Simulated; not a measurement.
**Zr, all-electron reference calculation**

System: Zr placed on the sites of the bcc lattice (two-atom cell) (one element), then sheared and rattled.

Theory: DFT, PBE, all-electron full-potential LAPW, scalar-relativistic, point nucleus. Coarse mesh: 2×2×2 (shift 0.5, 0.5, 0.5 mesh steps), σ = 0.15 eV (Fermi–Dirac). For a metal, stress, forces and moments on so few k-points can be far from the converged ones. The run is spin-unpolarised. Labels count atoms in the order given.

Extended XYZ with forces in eV/Å (energy in eV, pressure in GPa):

```xyz
2
Lattice="3.9328 0.0094 0.0946 0.0094 3.8243 -0.1307 0.0946 -0.1307 3.9043" Properties=species:S:1:pos:R:3:forces:R:3 pbc="T T T" free_energy=-195855.1736 pressure=-9.24
Zr    0.9752    0.1433    2.2717    0.0666   -0.2729   -0.2084
Zr    2.9529    1.8926    4.0272   -0.0666    0.2729    0.2084
```

Stress tensor (GPa, compression positive):
```
-9.31  0.02 -1.20
 0.02 -8.91  2.59
-1.20  2.59 -9.49
```
